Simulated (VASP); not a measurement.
ZnCdSe2:

```
Zn Se Cd
1.0
     4.00214    0.00000    0.00000
     0.00000    4.00214    0.00000
     0.00000    0.00000    5.65988
Zn Se Cd
1 2 1
Direct
  0.00000 0.00000 0.00000
  0.00000 0.50000 0.25000
  0.50000 0.00000 0.75000
  0.50000 0.50000 0.50000
```

The cell was built by a generator and needn't be a form met in nature.

```yaml
Program: VASP 6.6.1
Task: relaxation of cell and atoms
Functional: PBE
Potentials_or_basis: VASP PAW PBE potentials, release 64 (Zn, Se, Cd)
Cutoff: 600 eV
k_mesh: 6 × 6 × 4
Occupations: fermi-dirac, width 0.02 eV
Spin: no spin polarisation
```

At the start: pressure 13.1 GPa; volume 22.66 Å³/atom.

Q: How do energy, volume and symmetry change on relaxing?

A: Over 11 steps the energy falls by 192.7 meV/atom and the volume is 26.61 Å³/atom (+17.4 %); space group P-4m2 (No. 115, to 0.05 Å).

Step by step:
| step | energy change (eV) | largest force (eV/Å) | pressure (GPa) | volume (Å³) |
| --- | --- | --- | --- | --- |
| 1 | 0.0000 | 1.9327 | 13.05 | 90.65 |
| 2 | -0.6233 | 0.2357 | -3.75 | 117.10 |
| 3 | -0.7259 | 0.5708 | -0.59 | 108.34 |
| 4 | -0.7542 | 0.3578 | -0.25 | 107.32 |
| 5 | -0.7698 | 0.0392 | 0.30 | 105.89 |
| 6 | -0.7698 | 0.0275 | 0.33 | 105.84 |
| 7 | -0.7705 | 0.0205 | -0.12 | 106.74 |
| 8 | -0.7706 | 0.0072 | -0.01 | 106.49 |
| 9 | -0.7707 | 0.0057 | 0.00 | 106.48 |
| 10 | -0.7708 | 0.0009 | 0.03 | 106.46 |
| 11 | -0.7708 | 0.0004 | 0.01 | 106.45 |

Final structure:
```
Zn Se Cd
1.0
     4.20471    0.00000    0.00000
     0.00000    4.20471    0.00000
     0.00000    0.00000    6.02120
Zn Se Cd
1 2 1
Direct
  0.00000 0.00000 0.00000
  0.00000 0.50000 0.22675
  0.50000 0.00000 0.77325
  0.50000 0.50000 0.50000
```

Caveat: the volume moved by over 15 % at a fixed basis, so the end points are rough.

Time and hardware: the PBE cell relaxation behind this (4 atoms in its input) took 4.3 min (wall time) on one MPI rank of Intel Xeon Platinum 8488C (Sapphire Rapids). The command was `mpirun -np 1 vasp_std > vasp.out`. The host was shared with other jobs.
